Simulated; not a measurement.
Method: DFT PBE, scalar-relativistic, plane waves, PAW. Settings: cutoff 420 eV, Γ-centred meshes spaced at most about 0.3 Å⁻¹, and about 0.25 Å⁻¹ or finer for metals (2π included), Gaussian smearing. No spin polarisation in the final relaxations.

Each of these unrelaxed guesses is relaxed in cell and atoms within its symmetry. A guess keeps its type if space group and coordination stay and the shape of the cell changes little (axis ratios within about 15 %, angles within 6°); the volume may change.

1. Co2Ru3 (collinear spin from parallel moments)

```
CELL_PARAMETERS angstrom
-1.29226 1.29226 9.13765
1.29226 -1.29226 9.13765
1.29226 1.29226 -9.13765
ATOMIC_POSITIONS crystal
Co 0.10000 0.10000 0.00000
Co 0.90000 0.90000 0.00000
Ru 0.70000 0.70000 0.00000
Ru 0.50000 0.50000 0.00000
Ru 0.30000 0.30000 0.00000
```

2. GaTe3O2

```
CELL_PARAMETERS angstrom
2.31791 1.33825 7.26423
-2.31791 1.33825 7.26423
0.00000 -2.67649 7.26423
ATOMIC_POSITIONS crystal
Ga 0.50000 0.50000 0.50000
Te 0.76203 0.76203 0.76203
Te 0.23797 0.23797 0.23797
Te 0.00000 0.00000 0.00000
O 0.11944 0.11944 0.11944
O 0.88056 0.88056 0.88056
```

Question: Which guesses survive the relaxation?

Answer: Guess 1 keeps its type.

```
guess  kept  start group  end group  V start (Å³/atom)  V end  b/a and c/a, end over start  nearest neighbours start  nearest neighbours end
    1   yes       I4/mmm     I4/mmm               12.2   12.5                   1.00, 0.99              Co 12, Ru 12            Co 12, Ru 12
    2    no         R-3m       R-3m               22.5   19.0                   1.00, 2.54        Ga 12, O 8, Te 2/4      Ga 6, O 4, Te 1/12
```

Neighbours count within 15 % of an atom's shortest distance; end groups are read at 0.02 Å (0.05 Å in metals).

No dispersion correction is applied, so the spacing and binding between layers, chains or molecules are poorly described (GaTe3O2 R-3m). Spin–orbit coupling, which can matter for Te, is left out. In GaTe3O2 R-3m an odd number of electrons in the primitive cell allows no gap without spin; a larger cell or a magnetic state could open one. A magnetic state wasn't ruled out in cells without spin, among them GaTe3O2 R-3m. Trial moments died out on the coarse mesh in Co2Ru3 I4/mmm; another magnetic start might hold. Cells relaxed within their symmetry can be saddle points.

In counts of neighbours, a slash parts the counts of unlike sites.

Wall-clock times, where recorded: PBE single point (5 atoms), 6.3 min on 4 threads; PBE cell relaxation (2 runs, 5 to 6 atoms), 4.7 to 17 min each on 1 to 4 threads. They ran on AMD EPYC (Zen 3) or Intel Xeon at 2.5 GHz (Skylake/Cascade Lake). Launch command of the longest: `dft run input.yaml --threads 1 --pin off --max-ram 2560MiB --backend cpu --events-out ev --progress --plain --runs-dir out`. This isn't a like-for-like benchmark. The hosts were shared with other jobs. The program was a development build.
